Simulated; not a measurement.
**EuO in the NiAs-type structure, explained**

Method: PBE+U (U_eff = 6 eV on Eu 4f), scalar-relativistic; collinear spin; PAW, 420 eV, 10×10×6 k-mesh, Gaussian smearing of 0.05 eV. The datasets are the program's generated set soft_2.

The start was a prototype's sites filled with these elements. The Crystallography Open Database lists the compound in space group Fm-3m (rock salt), so this is a trial structure.

The relaxed structure (symmetry read at 0.01 Å). Symmetry: P6_3/mmc, No. 194, hexagonal system. The conventional cell has a = 3.585 Å, b = 3.585 Å, c = 6.321 Å, α = 90.00°, β = 90.00°, γ = 120.00°. Eu (site symmetry -3m) has 6 O at 2.60 Å as nearest neighbours. O (site symmetry -6m2) is surrounded by 6 Eu at 2.60 Å. (Neighbours are counted to 15 % beyond the shortest distance.)

Results at this level of theory:

```
Volume                                       : 17.59 Å³/atom
Band gap                                     : 0.76 eV
Smallest direct gap                          : 0.76 eV (over both spins)
Magnetic state                               : ferromagnetic
Site spin moments                            : Eu 6.78; O -0.07 μB
Spin moment of the cell                      : 14.00 μB
Bader charges                                : Eu 1.42; O -1.42 e
f electrons (orthogonalised atomic orbitals) : Eu 6.99
Bulk modulus (Birch–Murnaghan)               : 84 GPa
Pressure derivative B0′                      : 4.4
```

Formal charges Eu²⁺, O²⁻ leave Eu²⁺ with an open 4f⁷ shell. A part-filled shell gives a gap only if something splits it: here on each such atom exchange fills one spin channel and leaves the other empty, so the half-filled shell acts almost as a closed one, and the gap is 0.76 eV.

**Question.** What kind of gap is it?

**Answer.** It is direct, 0.76 eV. Within 0.6 eV of the edges the projected states are 76 % Eu 4f at the top of the valence band and 85 % Eu 5d at the bottom of the conduction band. The gap runs from the occupied 4f levels to the empty 5d band of the same element, so it moves with the U that sets the depth of the f levels.

**Question.** What moment should the f shell carry?

**Answer.** Hund's first rule gives Eu²⁺ with 7 f electrons 7 unpaired spins, a spin moment of 7 μB; the run has 6.78 μB on Eu (atomic spheres) and 6.99 f electrons on orthogonalised orbitals. The moment is close to the ion's, so in this run the shell is localised and nearly fully polarised.

Shannon's ionic radii give a check on the bond lengths: Eu²⁺ with 6 neighbours 1.17 Å + O²⁻ 1.40 Å = 2.57 Å against a computed mean of 2.60 Å. Sums and bonds agree within 3 %, so ion sizes set the bond lengths.

**Question.** How ionic is it?

**Answer.** Bader charges against formal ones: Eu +1.42 (+2), O −1.42 (−2). The cations give up 71 % of the formal charge; Bader charges stay under formal ones because the anions' density reaches into the cations' basins.

**Question.** How stiff is it, in energy terms?

**Answer.** B0·V0 = 83.5 GPa × 17.59 Å³ = 9.17 eV/atom sets the scale: near the minimum ΔE ≈ ½ B0 V0 x², with x = V/V0 − 1, and a pressure of 0.8 GPa squeezes the volume by about 1 %. At the ends of the curve: x = −5.5 % predicts 13.8 meV/atom and the run gives 15.3; x = +10.0 % predicts 45.9 meV/atom and the run gives 38.7. Compression costs more and expansion less than the parabola says, since the crystal stiffens as it shrinks; B0′ measures that.

For elements this heavy, spin–orbit coupling would shift levels and gaps; it isn't included here. The run wasn't fully tested for a lower electronic state. Site moments are of spin, integrated over atomic spheres. The moments were started parallel, and the real magnetic order may be another.

Timing: 8 of the runs behind this (inputs of 4 atoms) needed 38 to 47 s of wall time each (median 42 s), on 2 threads of Arm Neoverse V2. Launch command: `dft run input.yaml --threads 2 --pin off --max-ram 2662MiB --backend cpu --events-out ev --progress --plain --runs-dir out`. The hosts were shared, so the times are rough. The program was a development build.
